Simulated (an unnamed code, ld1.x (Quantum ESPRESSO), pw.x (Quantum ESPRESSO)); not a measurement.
## vanadium (V): does the PAW potential hold in the solid?

ld1.x (Quantum ESPRESSO) 7.5 input, shortened:

```
&input
   title='V', zed=23., rel=1, dft='PBE', iswitch=3,
   config='[Ar] 3d3 4s1 4p0 4f-2'
 /
 &inputp
   pseudotype=3, lpaw=.true., tm=.true., lloc=3,
   nlcc=.true., new_core_ps=.true., rcore=0.80,
   which_augfun='BESSEL', rmatch_augfun=1.35
 /
7
4S  1  0   1.00   0.00  2.20  2.65  0.0
4S  1  0   0.00   0.10  2.20  2.65  0.0
4P  2  1   0.00   0.00  2.35  2.65  0.0
4P  2  1   0.00   3.70  2.35  2.65  0.0
3D  3  2   3.00   0.00  1.40  1.60  0.0
3D  3  2   0.00  -0.60  1.40  1.60  0.0
4F  4  3  -2.00  -0.10  2.10  2.10  0.0
 &test
   configts(1)='3d3 4s1 4p0'
 /
```

Atomic tests: cutoffs needed: 40 Ry and 60 Ry (the cutoffs (Ry, on a coarse ladder) from which the occupation-weighted sum of valence levels, in a spherical-Bessel basis at the reference potential, stays within 10 and 1 mRy of its value at 400 Ry); ghost test: ghost state, extra bound levels that the all-electron valence spectrum of the same l lacks: s at -7.6 eV; a true bound ghost makes a file unfit for plane-wave use (spherical-Bessel basis up to 400 Ry, 20 bohr box); configuration tests: 2 of 7 tests not solved or not reliable.

Crystal test: bcc V in pw.x 7.5, no spin, 15³ k-points, Fermi–Dirac smearing 0.01 Ry, cutoffs 75/600 Ry. The reference is all-electron LAPW (unnamed code) with the same functional, mesh and smearing; V0 and B0 come from Birch–Murnaghan fits to the pressures at five volumes. Errors are pseudo minus all-electron; Δ is the rms difference of the E(V) curves that follow from these fits, minima aligned, over ±6 % about the mean V0. Mesh and smearing are coarse, so the numbers serve the comparison and aren't converged zero-temperature values; the lattice is a test structure that the element need not adopt.

All-electron: a0 = 3.000 Å (V0 = 13.50 Å³/atom), B0 = 179.4 GPa.

Q: How far does the potential miss the all-electron equation of state?

A: mean pressure error (GPa): -0.57; a0 (Å): 2.996; a0 error (%): -0.11; B0 error (%): +2.8; Δ (meV/atom): 1.7. The largest radius (2.65 bohr) exceeds half the bond length (2.45 bohr), so the spheres overlap, which is one possible source of error among others. Note: ghost state, extra bound levels that the all-electron valence spectrum of the same l lacks: s at -7.6 eV. A true bound ghost makes a file unfit for plane-wave use. Atomic configuration tests: 2 of 7 tests not solved or not reliable.

| V (Å³/atom) | P all-electron (GPa) | P pseudo (GPa) |
| --- | --- | --- |
| 12.758 | 11.27 | 10.87 |
| 13.093 | 5.78 | 5.26 |
| 13.429 | 0.92 | 0.34 |
| 13.765 | -3.39 | -4.05 |
| 14.100 | -7.21 | -7.91 |

Q: At the middle volume, how do free energy and pressure move when the wave cutoff is lowered (ecutrho held at 600 Ry)?

A:

| cutoff (Ry) | shift of F (meV/atom) | shift of P (GPa) |
| --- | --- | --- |
| 34 | +238.3 | -20.05 |
| 45 | +25.5 | -0.08 |
| 60 | +11.8 | -0.69 |

The run at the middle volume (120 k-points, 14 iterations) took about 24 s on one core of a shared host (Neoverse-V2, 96 threads, 371 GiB, load 57).
